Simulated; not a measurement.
**Which arrangement of a defect in zincblende AlN is lowest?**

Calculated with an electronic-structure code (density functional theory, PAW, plane waves); no spin–orbit coupling unless a column names it. Supercell Al32N32C, charge −1, a = 8.755 Å, b = 8.755 Å, c = 8.755 Å, α = 90.00°, β = 90.00°, γ = 90.00°, the single k point (¼, ¼, ¼) without its symmetry partners. All starts hold the same atoms, so total energies compare directly. Each was relaxed with PBEsol in a fixed cell; other functionals are single points on PBEsol atoms.

Starts (places in fractions of the cell):
- start 1: C started on a N site and N started in the widest void, 2.19 Å apart on the ideal sites at (0.625, 0.625, 0.625; 0.625, 0.625, 0.375)
- start 2: C started on an Al site and Al started in the widest void, 1.90 Å apart on the ideal sites at (0.500, 0.500, 0.500; 0.375, 0.375, 0.375)
- start 3: C started at a second open point at (0.500, 0.500, 0.750)
- start 4: C started midway between two neighbours at (0.562, 0.562, 0.562)
- start 5: C started in the widest void at (0.375, 0.375, 0.375)
- start 6: an added C started as a split pair with an Al atom at (0.500, 0.500, 0.500)
- start 7: an added C started as a split pair with a N atom at (0.625, 0.625, 0.625)

Question: Which start is likely to end lowest, and by about how much?

Answer: PBEsol: start 1, by 0.03 eV over the next; HSE06: start 3, start 5 (one structure), by 0.05 eV over the next.

| start | PBEsol energy above the lowest (eV) | HSE06 energy above the lowest (eV) | moment (μB; PBEsol, HSE06) | nearest atoms at the end (Å) |
| --- | --- | --- | --- | --- |
| start 1 | 0.00 | 0.07 | 1.0; 1.0 | N 1.44, Al 1.97, Al 1.97, Al 2.06 |
| start 2 | 0.13 | 0.09 | 1.0; 1.0 | N 1.37, Al 1.83, Al 1.97, Al 1.97 |
| start 3 | 0.03 | 0.00 | 1.0; 1.0 | N 1.37, Al 1.81, Al 1.98, Al 2.01 |
| start 4 | 0.13 | 0.09 | 1.0; 1.0 | N 1.37, Al 1.83, Al 1.97, Al 1.97 |
| start 5 | 0.03 | 0.00 | 1.0; 1.0 | N 1.37, Al 1.81, Al 1.98, Al 2.01 |
| start 6 | 0.13 | 0.09 | 1.0; 1.0 | N 1.36, Al 1.83, Al 1.97, Al 1.97 |
| start 7 | 0.09 | 0.05 | 1.0; 1.0 | N 1.37, Al 1.80, Al 2.02, Al 2.02 |

The functionals disagree on the lowest. The two lowest structures lie within 0.05 eV by HSE06, inside the errors of such a cell. In start 2, start 3, start 5 an atom moved over 1.2 Å, so the end is another structure than the start's name says.

Nearest atoms count from the first placed atom, else from the first vacant site. Each end is a point of small forces, not tested as a minimum, and a lower structure may exist that no start reached.

Time and hardware: 14 timed runs behind this (inputs of 65 atoms) took 10 s to 4.8 min of wall time each (median 2.1 min), on 7 to 8 threads of Arm Neoverse V2, plus one NVIDIA GB200 GPU for 4 of the runs. Of these: PBEsol relaxation (6 runs), 10 s to 2.3 min each on 7 to 8 threads, plus one NVIDIA GB200 GPU for 2 of the runs; HSE06 single point (7 runs), 14 s to 4.8 min each on 7 to 8 threads, plus one NVIDIA GB200 GPU for 2 of the runs. Launch command of the longest: `dft run in.yaml --threads 7 --pin off --max-ram 13300MiB --runs-dir r --events-out ev --progress --plain`. This isn't a like-for-like benchmark. The hosts were shared, and the program was a development build.
